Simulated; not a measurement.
Level of theory: DFT PBE, scalar-relativistic, plane waves, PAW. All cells share a 420 eV cutoff and Γ-centred k meshes spaced about 0.3 Å⁻¹ or finer (0.25 for metals, 2π included). Collinear spin in cells that started with moments and kept them past the coarse steps, no spin elsewhere.

All energies are static (0 K, no zero-point motion). All come from trial cells, and lower structures may exist.

Task: Order these relaxed structures of ZrMn2N2 by energy, lowest first, with the energy over the lowest of them.
A.

```xyz
5
Lattice="3.0198 0.0000 0.0000 -1.5099 2.6152 0.0000 0.0000 0.0000 6.6536" Properties=species:S:1:pos:R:3 pbc="T T T"
Zr    0.0000    0.0000    0.0000
Mn    0.0000    1.7435    4.3374
Mn    1.5099    0.8717    2.3162
N     0.0000    1.7435    1.4528
N     1.5099    0.8717    5.2008
```

B.

```xyz
5
Lattice="4.2507 0.0000 0.0000 -2.1253 3.6812 0.0000 0.0000 0.0000 3.5361" Properties=species:S:1:pos:R:3 pbc="T T T"
Zr    0.0000    0.0000    1.7680
Mn    0.0000    2.4541    0.0000
Mn    2.1253    1.2271    0.0000
N     0.0000    2.4541    1.7680
N     2.1253    1.2271    1.7680
```

Result: A (0 meV/atom), B (120 meV/atom). Forms: A P-3m1, moments up to 1.0 μB; B P6/mmm, no spin. Counting N atoms around Mn and Zr (those within 1.25 times the shortest such distance or 1.15 times the sum of covalent radii, 1.27 where that leaves under three): A has Zr 6, Mn 3; B has Zr 6, Mn 2.

Another magnetic order may lie lower. Trial moments died out on the coarse mesh in P6/mmm; another magnetic start might hold. Cells relaxed within their symmetry can be saddle points. Some candidate types were left out of the draw beforehand, so a known form may be missing.

Time and hardware: 4 of the runs behind this (PBE cell relaxation; inputs of 5 atoms) needed 71 s to 8 min of wall time each, on one thread of Arm Neoverse N1. Launch command: `dft run input.yaml --threads 1 --pin off --max-ram 2560MiB --backend cpu --events-out ev --progress --plain --runs-dir out`. The hosts were shared, and the program was a development build.
